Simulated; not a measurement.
**GdBr₃ (BiF3-type structure)**

Level of theory: DFT, PBE+U (U_eff = 6 eV on Gd 4f), scalar-relativistic, collinear spin; plane waves to 420 eV with PAW datasets, 6×6×6 k-mesh, Gaussian smearing of 0.05 eV; PAW files: the program's generated set soft_2.

```
Gd Br
1.0
     0.00000    3.71749    3.71749
     3.71749    0.00000    3.71749
     3.71749    3.71749    0.00000
Gd Br
1 3
Cartesian
  0.0000 0.0000 0.0000
  3.7175 3.7175 3.7175
  1.8587 1.8587 1.8587
  5.5762 5.5762 5.5762
```

The start was a prototype's sites filled with these elements. The Crystallography Open Database lists the compound in space group C2/m, so this is a trial structure.

Magnetic state: ferromagnetic, site spin moments Gd 7.06 μB.

Elastic constants come from the stress of slightly strained cells with relaxed atoms, in GPa, Voigt order xx, yy, zz, yz, xz, xy in the Cartesian frame of the vectors above.

```
47.9 53.4 53.4  0.0  0.0  0.0
53.4 47.9 53.4  0.0  0.0  0.0
53.4 53.4 47.9  0.0  0.0  0.0
 0.0  0.0  0.0 17.3  0.0  0.0
 0.0  0.0  0.0  0.0 17.3  0.0
 0.0  0.0  0.0  0.0  0.0 17.3
```

Task: Is the crystal mechanically stable, and what are its polycrystalline moduli?

Result: Unstable: the tensor has an eigenvalue of -5.5 GPa, so some strain lowers the energy and averaged moduli mean nothing. This holds for the static lattice at 0 K; thermal motion can hold such a phase at higher temperature.

It ran for 72 s on 2 threads of Arm Neoverse V2, on a shared host, peak memory 0.65 GiB.

These numbers lack spin–orbit coupling. Site moments are of spin, integrated over atomic spheres. A displaced or strained copy of the relaxed cell lay 1.1 meV/atom lower, so the structure isn't a true minimum at this level.
